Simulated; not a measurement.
Two states of CoCl₂

```
Co Cl
1.0
     5.67161    0.00000    0.00000
     0.00000    5.67161    0.00000
     0.00000    0.00000    3.72824
Co Cl
2 4
Direct
  0.00000 0.00000 0.00000
  0.50000 0.50000 0.50000
  0.30400 0.30400 0.00000
  0.69600 0.69600 0.00000
  0.80400 0.19600 0.50000
  0.19600 0.80400 0.50000
```

Single point with PBE, with U_eff = 1.94 eV on Co d (all-electron-ortho-atomic projectors). Cutoff 420 eV, PAW datasets, 3×3×5 (shifted by 0.5, 0.5, 0 steps) k mesh, fermi-dirac filling (width 0.0221 eV).

State A: Co1 up, Co2 down (collinear spin). State B: Co1 up, Co2 up (collinear spin).

Q: Which state is lower, and how do they differ?

A: State A is lower by 18.7 meV an atom at zero smearing.

```csv
state,free energy (meV/atom),largest moment in a small sphere (μB),net moment (μB/cell),gap on mesh (eV),pressure (GPa),largest force (eV/Å)
A,0.0,2.53,0.00,1.58,1.3,0.01
B,18.7,2.59,6.00,1.50,1.8,0.00
```

Origin: a known structure type with other elements, at an estimated volume, so it need not be a known compound. Caveats: gaps of Fe, Co and Ni magnets come out low on these datasets; an odd or shifted mesh can miss the band edges, so this level's true gap may be smaller.

Time and hardware: of two timed runs behind this (inputs of 6 atoms), the shorter took 49 s of wall time and the longer 62 s, on one thread (processor not recorded). The program was a development build.
